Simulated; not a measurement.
Computed with DFT PBE, scalar-relativistic, plane waves, PAW, and for the lanthanide a 4f-in-core norm-conserving potential. Settings: cutoff 690 eV, Γ-centred meshes spaced at most about 0.3 Å⁻¹, and about 0.25 Å⁻¹ or finer for metals (2π included), Gaussian smearing. No spin polarisation in the final relaxations.

All energies are static (0 K, no zero-point motion). All come from trial cells, and lower structures may exist.

**Question.** These unrelaxed guesses for Tb3SiTe are each relaxed within their symmetry. Order them by the energy at which they end, lowest first.
A.

```cif
data_structure
_symmetry_space_group_name_H-M 'Pm-3m'
_symmetry_Int_Tables_number 221
_cell_length_a 4.8042
_cell_length_b 4.8042
_cell_length_c 4.8042
_cell_angle_alpha 90.000
_cell_angle_beta 90.000
_cell_angle_gamma 90.000
_cell_volume 110.89
loop_
_atom_site_label
_atom_site_type_symbol
_atom_site_symmetry_multiplicity
_atom_site_Wyckoff_symbol
_atom_site_fract_x
_atom_site_fract_y
_atom_site_fract_z
_atom_site_occupancy
Tb1 Tb 3 d 0.50000 0.00000 0.00000 1
Si1 Si 1 a 0.00000 0.00000 0.00000 1
Te1 Te 1 b 0.50000 0.50000 0.50000 1
```

B.

```cif
data_structure
_symmetry_space_group_name_H-M 'P4mm'
_symmetry_Int_Tables_number 99
_cell_length_a 4.9270
_cell_length_b 4.9270
_cell_length_c 5.1897
_cell_angle_alpha 90.000
_cell_angle_beta 90.000
_cell_angle_gamma 90.000
_cell_volume 125.98
loop_
_atom_site_label
_atom_site_type_symbol
_atom_site_symmetry_multiplicity
_atom_site_Wyckoff_symbol
_atom_site_fract_x
_atom_site_fract_y
_atom_site_fract_z
_atom_site_occupancy
Tb1 Tb 1 b 0.50000 0.50000 0.69862 1
Tb2 Tb 2 c 0.50000 0.00000 0.48971 1
Si1 Si 1 b 0.50000 0.50000 0.18442 1
Te1 Te 1 a 0.00000 0.00000 0.43018 1
```

C.

```cif
data_structure
_symmetry_space_group_name_H-M 'Pm-3m'
_symmetry_Int_Tables_number 221
_cell_length_a 5.0738
_cell_length_b 5.0738
_cell_length_c 5.0738
_cell_angle_alpha 90.000
_cell_angle_beta 90.000
_cell_angle_gamma 90.000
_cell_volume 130.62
loop_
_atom_site_label
_atom_site_type_symbol
_atom_site_symmetry_multiplicity
_atom_site_Wyckoff_symbol
_atom_site_fract_x
_atom_site_fract_y
_atom_site_fract_z
_atom_site_occupancy
Tb1 Tb 3 c 0.50000 0.50000 0.00000 1
Si1 Si 1 a 0.00000 0.00000 0.00000 1
Te1 Te 1 b 0.50000 0.50000 0.50000 1
```

**Answer.** B (ends in P4mm, 0 meV/atom), A (ends in Pm-3m, antiperovskite type, 69 meV/atom), C (ends in Pm-3m, antiperovskite type, 0.65 eV/atom).

Spin–orbit coupling, which can matter for Te, is left out. Cells relaxed within their symmetry can be saddle points. Some candidate types were left out of the draw beforehand, so a known form may be missing.

The lanthanide is trivalent by construction, without f bands, f moments or other valences.

Run times: 3 of the runs behind this (PBE cell relaxation; inputs of 5 atoms) needed 39 s to 7.2 min of wall time each, on one thread of Arm Neoverse V2. Launch command: `dft run input.yaml --threads 1 --pin off --max-ram 2560MiB --backend cpu --events-out ev --progress --plain --runs-dir out`. The hosts were shared with other jobs. The program was a development build.
